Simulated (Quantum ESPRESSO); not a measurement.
# AlN (F-43m): modes at Γ and the response to a field, part 3 of 5

Which modes does AlN (F-43m) have at the zone centre?

Quantum ESPRESSO 7.5; DFT PBE, scalar-relativistic, plane waves, PseudoDojo norm-conserving pseudopotentials.

So far. Step 5 (Linear response at Γ): The acoustic modes at Γ come out as far as 1.7 cm⁻¹ from zero, where they should vanish, a small numerical error; the Born charges miss their sum rule by 1.6e-4 e, which is good. Step 6 (Zone-centre analysis): The rule moves no optical mode by more than 0.1 cm⁻¹.

### Step 7. Check by a frozen phonon

The atoms are moved along one mode, by 0.015 Å at most in any Cartesian component, and the restoring forces give its frequency without the response code: a check of the response kernel of this functional.

Input file frozen.in:

```
&control
   calculation = 'scf'
   prefix = 'x'
   outdir = './tmp'
   pseudo_dir = './pseudo'
   tprnfor = .true.
/
&system
   ibrav = 0
   nat = 2
   ntyp = 2
   ecutwfc = 92.0
   occupations = 'fixed'
   nbnd = 6
/
&electrons
   conv_thr = 1.0d-11
   mixing_beta = 0.7
   electron_maxstep = 100
/
ATOMIC_SPECIES
 Al     26.9815  Al.upf
 N      14.0070  N.upf
CELL_PARAMETERS angstrom
    -2.200170982    0.000000000    2.200170982
     0.000000000    2.200170982    2.200170982
    -2.200170982    2.200170982    0.000000000
ATOMIC_POSITIONS crystal
 Al     0.001769790  -0.001769790  -0.001769790
 N      0.746591174   0.753408826   0.753408826
K_POINTS automatic
 12 12 12 0 0 0
```

Command:

```bash
OMP_NUM_THREADS=1 mpirun -n 4 pw.x -nk 4 -in frozen.in > frozen.out
```

The log of the run:

```text
[banner, memory and clock lines left out]
Program PWSCF v.7.5

     Message from routine setup:
     using ibrav=0 with symmetry is DISCOURAGED, use correct ibrav instead

     G-vector sticks info

     bravais-lattice index     =            0
     lattice parameter (alat)  =       5.8799  a.u.
     unit-cell volume          =     143.7460 (a.u.)^3
     number of atoms/cell      =            2
     number of atomic types    =            2
     number of electrons       =         8.00
     number of Kohn-Sham states=            6
     kinetic-energy cutoff     =      92.0000  Ry
     charge density cutoff     =     368.0000  Ry
     scf convergence threshold =      1.0E-11
     mixing beta               =       0.7000
     number of iterations used =            8  plain     mixing
     Exchange-correlation= PBE
                           (   1   4   3   4   0   0   0)

     celldm(1)=   5.879905  celldm(2)=   0.000000  celldm(3)=   0.000000
     celldm(4)=   0.000000  celldm(5)=   0.000000  celldm(6)=   0.000000

     crystal axes: (cart. coord. in units of alat)
               a(1) = (  -0.707107   0.000000   0.707107 )
               a(2) = (   0.000000   0.707107   0.707107 )
               a(3) = (  -0.707107   0.707107   0.000000 )

     reciprocal axes: (cart. coord. in units 2 pi/alat)
               b(1) = ( -0.707107 -0.707107  0.707107 )
               b(2) = (  0.707107  0.707107  0.707107 )
               b(3) = ( -0.707107  0.707107 -0.707107 )

     PseudoPot. # 1 for Al read from file:
     ./pseudo/Al.upf
     Pseudo is Norm-conserving + core correction, Zval =  3.0
     Using radial grid of 1876 points,  6 beta functions with:
                l(1) =   0
                l(2) =   0
                l(3) =   1
                l(4) =   1
                l(5) =   2
                l(6) =   2

     PseudoPot. # 2 for N  read from file:
     ./pseudo/N.upf
     Pseudo is Norm-conserving + core correction, Zval =  5.0
     Using radial grid of 1058 points,  4 beta functions with:
                l(1) =   0
                l(2) =   0
                l(3) =   1
                l(4) =   1

     atomic species   valence    mass     pseudopotential
     Al                3.00    26.98150     Al( 1.00)
     N                 5.00    14.00700     N ( 1.00)

      4 Sym. Ops. (no inversion) found

   Cartesian axes

     site n.     atom                  positions (alat units)
         1        Al     tau(   1) = (  -0.0000000  -0.0025029  -0.0000000  )
         2        N      tau(   2) = (  -1.0606602   1.0654810   1.0606602  )

     number of k points=   280

     Number of k-points >= 100: set verbosity='high' to print them.

     Dense  grid:    17153 G-vectors     FFT dimensions: (  36,  36,  36)

     Initial potential from superposition of free atoms

     starting charge       7.9975, renormalised to       8.0000
     Starting wfcs are    8 randomized atomic wfcs

     per-process dynamical memory:    29.4 Mb

     Self-consistent Calculation

     iteration #  1     ecut=    92.00 Ry     beta= 0.70
     Davidson diagonalization with overlap
     ethr =  1.00E-02,  avg # of iterations =  3.5

     total energy              =     -25.33122588 Ry
     estimated scf accuracy    <       0.60012803 Ry

     iteration #  2     ecut=    92.00 Ry     beta= 0.70
     Davidson diagonalization with overlap
     ethr =  7.50E-03,  avg # of iterations =  2.0

     total energy              =     -25.51473864 Ry
     estimated scf accuracy    <       0.41823314 Ry

     iteration #  3     ecut=    92.00 Ry     beta= 0.70
     Davidson diagonalization with overlap
     ethr =  5.23E-03,  avg # of iterations =  2.0

     total energy              =     -25.58091196 Ry
     estimated scf accuracy    <       0.00525330 Ry

     iteration #  4     ecut=    92.00 Ry     beta= 0.70
     Davidson diagonalization with overlap
     ethr =  6.57E-05,  avg # of iterations =  5.3

     total energy              =     -25.58470473 Ry
     estimated scf accuracy    <       0.01051997 Ry

     iteration #  5     ecut=    92.00 Ry     beta= 0.70
     Davidson diagonalization with overlap
     ethr =  6.57E-05,  avg # of iterations =  2.1

     total energy              =     -25.58515527 Ry
     estimated scf accuracy    <       0.00101279 Ry

     iteration #  6     ecut=    92.00 Ry     beta= 0.70
     Davidson diagonalization with overlap
     ethr =  1.27E-05,  avg # of iterations =  3.1

     total energy              =     -25.58547028 Ry
     estimated scf accuracy    <       0.00000709 Ry

     iteration #  7     ecut=    92.00 Ry     beta= 0.70
     Davidson diagonalization with overlap
     ethr =  8.86E-08,  avg # of iterations =  5.1

     total energy              =     -25.58546321 Ry
     estimated scf accuracy    <       0.00008377 Ry

     iteration #  8     ecut=    92.00 Ry     beta= 0.70
     Davidson diagonalization with overlap
     ethr =  8.86E-08,  avg # of iterations =  2.2

     total energy              =     -25.58546002 Ry
     estimated scf accuracy    <       0.00001634 Ry

     iteration #  9     ecut=    92.00 Ry     beta= 0.70
     Davidson diagonalization with overlap
     ethr =  8.86E-08,  avg # of iterations =  2.2

     total energy              =     -25.58546399 Ry
     estimated scf accuracy    <       0.00000008 Ry

     iteration # 10     ecut=    92.00 Ry     beta= 0.70
     Davidson diagonalization with overlap
     ethr =  1.06E-09,  avg # of iterations =  3.1

     total energy              =     -25.58546407 Ry
     estimated scf accuracy    <          1.0E-09 Ry

     iteration # 11     ecut=    92.00 Ry     beta= 0.70
     Davidson diagonalization with overlap
     ethr =  1.26E-11,  avg # of iterations =  5.0

     total energy              =     -25.58546405 Ry
     estimated scf accuracy    <       0.00000008 Ry

     iteration # 12     ecut=    92.00 Ry     beta= 0.70
     Davidson diagonalization with overlap
     ethr =  1.26E-11,  avg # of iterations =  4.6

     total energy              =     -25.58546406 Ry
     estimated scf accuracy    <          5.9E-11 Ry

     iteration # 13     ecut=    92.00 Ry     beta= 0.70
     Davidson diagonalization with overlap
     ethr =  7.43E-13,  avg # of iterations =  3.1

     total energy              =     -25.58546406 Ry
     estimated scf accuracy    <          7.1E-11 Ry

     iteration # 14     ecut=    92.00 Ry     beta= 0.70
     Davidson diagonalization with overlap
     ethr =  7.43E-13,  avg # of iterations =  2.0

     End of self-consistent calculation

     Number of k-points >= 100: set verbosity='high' to print the bands.

     highest occupied, lowest unoccupied level (ev):     6.7874   10.0408

!    total energy              =     -25.58546406 Ry
     estimated scf accuracy    <          1.9E-14 Ry

     The total energy is the sum of the following terms:
     one-electron contribution =      -1.16249835 Ry
     hartree contribution      =       5.68518147 Ry
     xc contribution           =      -8.46928906 Ry
     ewald contribution        =     -21.63885812 Ry

     convergence has been achieved in  14 iterations

     Forces acting on atoms (cartesian axes, Ry/au):

     atom    1 type  1   force =     0.00000000    0.01240189    0.00000000
     atom    2 type  2   force =    -0.00000000   -0.01240189   -0.00000000

     Total force =     0.017539     Total SCF correction =     0.000000

     XML data file, charge density, pseudopotentials, collected wavefunctions
```

Run time: 21 s. Hardware: 4 MPI ranks of Arm Neoverse V2, shared host; 82 s of CPU time.

This step gave:

* gap on the k-mesh: 3.253 eV
* frequency from the forces: 642.4 cm⁻¹
* frequency from linear response: 642.6 cm⁻¹

The forces give 642.4 cm⁻¹ against 642.6 cm⁻¹ from linear response after the sum rule.

### Step 8. Modes along a direction of q (1 0 0)

A longitudinal polar mode sets up a macroscopic field that stiffens it; the term hangs on the direction from which q goes to zero.

Input file dynmat.in:

```
&input
   fildyn = 'g.dyn'
   asr = 'simple'
   fileig = 'dynmat.eig'
   q(1) = 1.0
   q(2) = 0.0
   q(3) = 0.0
/
```

Command:

```bash
dynmat.x -in dynmat.in > dynmat.out
```

The log of the run:

```text
[banner, memory and clock lines left out]
Program DYNMAT v.7.5

     Reading Dynamical Matrix from file g.dyn
     ...Force constants read
     ...epsilon and Z* read

     Polarizability (A^3 units)
     multiply by 0.455800 for Clausius-Mossotti correction
         6.071477    0.000000    0.000000
         0.000000    6.071477    0.000000
        -0.000000    0.000000    6.071477

     IR activities are in (D/A)^2/amu units

# mode   [cm-1]    [THz]      IR
    1      0.00    0.0000    0.0000
    2      0.00    0.0000    0.0000
    3      0.00    0.0000    0.0000
    4    642.57   19.2637   15.9706
    5    642.57   19.2637   15.9706
    6    872.87   26.1680   15.9706
```

Elapsed: 0.51 s, on 1 thread.

This step gave:

```
highest mode moved by the LO-TO term : 872.9 cm⁻¹
```

Zone-centre frequencies as printed; negative means imaginary. Modes:

| mode | frequency (cm⁻¹) |
| --- | --- |
| 1 | 0 |
| 2 | 0 |
| 3 | 0 |
| 4 | 642.6 |
| 5 | 642.6 |
| 6 | 872.9 |

The field moves one mode, from 643 to 873 cm⁻¹; the others stay.

### Step 9. Self-consistent run for the response, volume × 0.94

Bonds stiffen under compression, so frequencies follow the volume; the atoms are not relaxed anew.

Input file scf.in:

```
&control
   calculation = 'scf'
   prefix = 'x'
   outdir = './tmp'
   pseudo_dir = './pseudo'
   tprnfor = .true.
   tstress = .true.
/
&system
   ibrav = 0
   nat = 2
   ntyp = 2
   ecutwfc = 92.0
   occupations = 'fixed'
   nbnd = 6
/
&electrons
   conv_thr = 1.0d-12
   mixing_beta = 0.7
   electron_maxstep = 100
/
ATOMIC_SPECIES
 Al     26.9815  Al.upf
 N      14.0070  N.upf
CELL_PARAMETERS angstrom
    -2.155256931    0.000000000    2.155256931
     0.000000000    2.155256931    2.155256931
    -2.155256931    2.155256931    0.000000000
ATOMIC_POSITIONS crystal
 Al     0.000000000   0.000000000   0.000000000
 N      0.750000000   0.750000000   0.750000000
K_POINTS automatic
 12 12 12 0 0 0
```

Command:

```bash
OMP_NUM_THREADS=1 mpirun -n 4 pw.x -nk 4 -in scf.in > scf.out
```

The log of the run:

```text
[banners, grids, parts of the stress and lines that vanish by symmetry left out]
[banner, memory and clock lines left out]
Program PWSCF v.7.5

[...]
kinetic-energy cutoff     =      92.0000  Ry
     charge density cutoff     =     368.0000  Ry
     scf convergence threshold =      1.0E-12
[...]
Exchange-correlation= PBE
                           (   1   4   3   4   0   0   0)
[...]
24 Sym. Ops. (no inversion) found
[...]
number of k points=    72
[...]
End of self-consistent calculation
[...]
highest occupied, lowest unoccupied level (ev):     7.3765   10.7212
!    total energy              =     -25.58195835 Ry
[...]
convergence has been achieved in  16 iterations
[...]
atom    1 type  1   force =     0.00000000    0.00000000   -0.00000000
     atom    2 type  2   force =    -0.00000000   -0.00000000    0.00000000
     Total force =     0.000000     Total SCF correction =     0.000000
[...]
total   stress  (Ry/bohr**3)                   (kbar)     P=      135.02
[...]
XML data file, charge density, pseudopotentials, collected wavefunctions
```

The job ended after 6.3 s (4 MPI ranks; 25 s of CPU time).

This step gave:

- volume per atom: 10.01 Å³
- pressure: 13.50 GPa
- gap on the k-mesh: 3.345 eV

[end of part 3 of 5]

[Host names and launcher messages were left out of these logs when they were recorded.]

[Logs are printed without paths, hosts, clocks, repeated set-up lines and the standing remarks that a program may print on its own settings, such as how far it seeks lower states.]

[Hosts, paths, dates, database ids (printed as entryN), source tags and the programs' standing remarks are cut or masked in the printed files.]
